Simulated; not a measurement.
All numbers below come from an electronic-structure code, DFT PBE, scalar-relativistic, plane waves, PAW. Cutoff 420 eV, Γ-centred meshes of about 0.25 Å⁻¹ or finer for metals and 0.3 Å⁻¹ for insulators (2π included), Gaussian smearing. No spin polarisation.

These are static total energies at zero pressure.

Compare these two cells of Be4ZnTe, each relaxed at this level.

A.

```xyz
6
Lattice="3.7715 0.0000 0.0000 -1.8857 3.2662 0.0000 0.0000 0.0000 7.1462" Properties=species:S:1:pos:R:3 pbc="T T T"
Be    1.2637    0.0018    4.1690
Be    1.8857    1.0887    6.0689
Be    3.1381    1.0935    4.1690
Be    1.2554    2.1709    4.1690
Zn    0.0000    0.0000    2.1337
Te    0.0000    2.1775    0.0859
```

B.

```xyz
12
Lattice="3.8420 0.0000 0.0000 -1.9210 3.3273 0.0000 0.0000 0.0000 14.2446" Properties=species:S:1:pos:R:3 pbc="T T T"
Be    0.6398    3.3080   11.5808
Be   -1.2638    2.2274   11.5808
Be    0.6239    1.1192   11.5808
Be    0.0000    0.0000    9.7412
Be    3.1848    1.0999    2.6637
Be    1.2971    2.2081    2.6637
Be    1.2812    0.0193    2.6637
Be    0.0000    0.0000    4.5034
Zn    1.9210    1.1091   13.6061
Zn    0.0000    2.2182    0.6384
Te    1.9210    1.1091    8.8506
Te    0.0000    2.2182    5.3940
```

Problem. Which is lower in energy, and by how much?

Solution. B is lower, by 36 meV/atom. A has space group P3 (No. 143), 14.7 Å³/atom and no gap on its mesh; B has space group P-3 (No. 147), 15.2 Å³/atom and no gap. Counting Be or Zn atoms around Te (for each partner element, those within 1.25 times its shortest distance or 1.15 times the sum of covalent radii, where it is the nearest in units of that sum or under 1.3), A has Te 6 and B has Te 3. Even the lower one lies +0.19 eV/atom against the reference forms of the elements (uncorrected), so neither is stable at this level. In A, Be on a site of symmetry 1 is surrounded by 7 Be at 2.17–2.28 Å and 1 Zn at 2.40 Å; Zn is surrounded by 3 Be at 2.40 Å; around Te lie 3 Be at 2.47 Å and 3 Zn at 2.99 Å; 1 more site not described. In B, around Be on a site of symmetry 1 lie 7 Be at 2.19–2.25 Å and 1 Zn at 2.41 Å; Zn has 3 Be at 2.41 Å and 3 Zn at 2.56 Å; Te is surrounded by 3 Be at 2.39 Å; 1 more site not described. Both come from trial cells of a structure search, whose lowest cell (Cm, 14.6 Å³/atom) lies 54 meV/atom below the lower of the two.

These runs have no spin–orbit coupling, which can matter for Te. With atoms moved at random, A (by 90 meV/atom) fell into a lower structure. B had no clear such test and can be a saddle point. Some types were kept out of the candidates beforehand, so the set may lack a known form.

Run times: 3 of the runs behind this (PBE cell relaxation; inputs of 6 to 12 atoms) took 58 s to 2.3 min of wall time each, on one thread of Intel Xeon 6975P-C (Granite Rapids). Launch command: `dft run input.yaml --threads 1 --pin off --max-ram 2560MiB --backend cpu --events-out ev --progress --plain --runs-dir out`. The hosts were shared, and the program was a development build.
